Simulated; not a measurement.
Computed with DFT PBE, scalar-relativistic, plane waves, PAW. All cells share a 420 eV cutoff and Γ-centred k meshes spaced at most about 0.3 Å⁻¹ (2π included). No spin polarisation.

Each guess is relaxed in cell and atoms at zero pressure, on a coarse mesh first where it starts far from rest and then on a converged one. The steps can't lower the symmetry of the start, but it can rise. Energies are static (0 K, no zero-point motion).

Two unrelaxed guesses for SnGe3O4:

A.

```yaml
crystal:
  lattice:
    - [-2.56866, 2.56866, 4.62930]
    - [2.56866, -2.56866, 4.62930]
    - [2.56866, 2.56866, -4.62930]
  atoms:
    - { symbol: Sn, position: [0.36845, 0.36845, 0.00000] }
    - { symbol: Ge, position: [0.63155, 0.13155, 0.50000] }
    - { symbol: Ge, position: [0.13155, 0.63155, 0.50000] }
    - { symbol: Ge, position: [0.86845, 0.86845, 0.00000] }
    - { symbol: O, position: [0.50000, 0.00000, 0.00000] }
    - { symbol: O, position: [0.00000, 0.50000, 0.00000] }
    - { symbol: O, position: [0.50000, 0.50000, 0.50000] }
    - { symbol: O, position: [0.00000, 0.00000, 0.50000] }
```

B.

```yaml
crystal:
  lattice:
    - [2.53895, -2.53813, 0.00000]
    - [2.53895, 2.53813, 0.00000]
    - [0.00000, 0.00000, 9.47956]
  atoms:
    - { symbol: Sn, position: [0.26345, 0.26345, 0.13614] }
    - { symbol: Ge, position: [0.73655, 0.73655, 0.86386] }
    - { symbol: Ge, position: [0.76345, 0.76345, 0.36386] }
    - { symbol: Ge, position: [0.23655, 0.23655, 0.63614] }
    - { symbol: O, position: [0.76194, 0.26194, 0.25000] }
    - { symbol: O, position: [0.23806, 0.73806, 0.75000] }
    - { symbol: O, position: [0.73806, 0.23806, 0.75000] }
    - { symbol: O, position: [0.26194, 0.76194, 0.25000] }
```

Question: Which guess leads to the lower structure, and by how much?

Answer: A ends lower, by 8 meV/atom. A: I4mm at 15.3 Å³/atom → I4mm at 16.1 Å³/atom; B: Cm at 15.3 Å³/atom → P4mm at 16.0 Å³/atom. Counting O atoms around Ge and Sn (those within 1.25 times the shortest such distance or 1.15 times the sum of covalent radii, 1.27 where that leaves under three), the end of A and the end of B both have Sn 4, Ge 4. End of A. Conventional cell: a = 5.208 Å, c = 9.511 Å. Around Sn lie 4 O at 2.25 Å; Ge on a site of symmetry 2mm is surrounded by 4 O at 2.10 Å; O has 3 Ge at 2.08–2.10 Å, 1 Sn at 2.25 Å and 4 O at 2.56–2.65 Å; 1 more site not described. End of B. Conventional cell: a = 3.690 Å, c = 9.393 Å. Sn has 4 O at 2.22 Å; Ge on its first site is surrounded by 4 O at 2.11 Å; around O on its first site lie 4 Ge at 2.10–2.11 Å and 4 O at 2.61 Å; 3 more sites not described.

Cells without such a test can be saddle points. Shaken at random and relaxed again, the end of A falls into a cell with space group P1 (No. 1), 101 meV/atom lower and the lowest form computed, so it is a saddle point or a shallow minimum. Weakly bound directions are ill-defined at this level, which has no dispersion term (I4mm, P4mm), and this can change margins and order among such cells. Some structure types and database cells were kept out of the candidates from the start, so a known form may be missing.
